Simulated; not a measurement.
All numbers below come from an electronic-structure code, DFT PBE, scalar-relativistic, plane waves, PAW. Settings: cutoff 420 eV, Γ-centred meshes spaced at most about 0.3 Å⁻¹, and about 0.25 Å⁻¹ or finer for metals (2π included), Gaussian smearing. No spin polarisation.

Temperature and zero-point effects are left out.

Problem. Order these relaxed structures of Cd2SbO2 by energy, lowest first, with the energy over the lowest of them.
A.

```xyz
5
Lattice="-1.6680 1.6680 7.6110 1.6680 -1.6680 7.6110 1.6680 1.6680 -7.6110" Properties=species:S:1:pos:R:3 pbc="T T T"
Cd    0.0000    0.0000    2.5844
Cd    0.0000    0.0000   12.6376
Sb    0.0000    0.0000    7.6110
O     0.0000    0.0000   10.1803
O     0.0000    0.0000    5.0416
```

B.

```xyz
5
Lattice="-1.7112 2.5732 4.7750 1.7112 -2.5732 4.7750 1.7112 2.5732 -4.7750" Properties=species:S:1:pos:R:3 pbc="T T T"
Cd    1.7112    0.0000    1.4132
Cd    0.0000    2.5732    3.3618
Sb    0.0000    2.5732    0.0000
O     0.0000    0.0000    6.4762
O     0.0000    0.0000    3.0737
```

C.

```xyz
5
Lattice="1.5369 -8.9237 0.0000 1.5369 8.9237 0.0000 0.0000 0.0000 3.1509" Properties=species:S:1:pos:R:3 pbc="T T T"
Cd    1.5369    3.1429    1.5754
Cd    1.5369   -3.1429    1.5754
Sb    0.0000    0.0000    0.0000
O     1.5369    6.7093    0.0000
O     1.5369   -6.7093    0.0000
```

Solution. C (0 meV/atom), A (43 meV/atom), B (136 meV/atom). Forms: C Cmmm; A I4/mmm; B Immm. Counting O atoms around Cd and Sb (those within 1.25 times the shortest such distance or 1.15 times the sum of covalent radii, 1.27 where that leaves under three; the shortest distance is added where it exceeds 1.18 times the sum of covalent radii): C has Cd 4, Sb 2; A has Cd 5, Sb 2 from 2.6 Å; B has Cd 4, Sb 4. All come from invented guesses. The lowest form computed isn't among them: it has space group Pm (No. 6), 18.4 Å³/atom and lies 28 meV/atom below the best shown.

Spin–orbit coupling, which can matter for Sb, is left out. In Cmmm, I4/mmm, Immm an odd number of electrons in the primitive cell allows no gap without spin; a larger cell or a magnetic state could open one. Cells relaxed within their symmetry can be saddle points. Some structure types and database cells were kept out of the candidates from the start, so a known form may be missing.
